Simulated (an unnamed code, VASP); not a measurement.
**One calculation of BP, two programs**

```
B P
1.0
     3.21402    0.00000    0.00000
    -1.60701    2.78342    0.00000
     0.00000    0.00000   23.80000
B P
1 1
Cartesian
  0.0000 0.0000 7.0000
  1.6070 0.9278 7.0000
```

The cell was built by a generator and needn't be a form met in nature.

Alike in both runs: task single point; functional PBE; k mesh 12 × 12 × 1; occupations gaussian, width 0.02 eV; no spin polarisation.

|  | VASP | unnamed code |
| --- | --- | --- |
| version | VASP 6.6.1 | unnamed code |
| potentials or method | VASP PAW PBE potentials, release 64 (B, P) | scalar-relativistic, plane waves, PAW |
| plane-wave cutoff (eV) | 520 | 420 |
| valence electrons in the cell | 8 | 8 |

The unnamed code gave:

| Item | Value |
| --- | --- |
| gap on the k mesh at the Fermi level (eV) | 0.90 |
| least direct gap on the mesh (eV) | 0.90 |

What did VASP give for the same quantities?

gap on the k mesh at the Fermi level (eV): 0.91; least direct gap on the mesh (eV): 0.91.

PBE gaps usually lie below the measured ones, often by a third to a half.

How long it took:

|  | VASP | unnamed code |
| --- | --- | --- |
| wall time | not given | 66 s |
| run on | 1 core | 1 thread |
| processor | Intel Xeon Platinum 8488C (Sapphire Rapids) | Arm Neoverse V1 |
| launch command | `mpirun -np 1 vasp_std > vasp.out` | `dft run input.yaml --threads 1 --pin off --max-ram 2048MiB --backend cpu --events-out ev --progress --plain --runs-dir out` |

Each run was timed once on a shared host, so it is rough. A time includes anything else that the run computed. The unnamed code was a development build. These times show the scale of the cost.
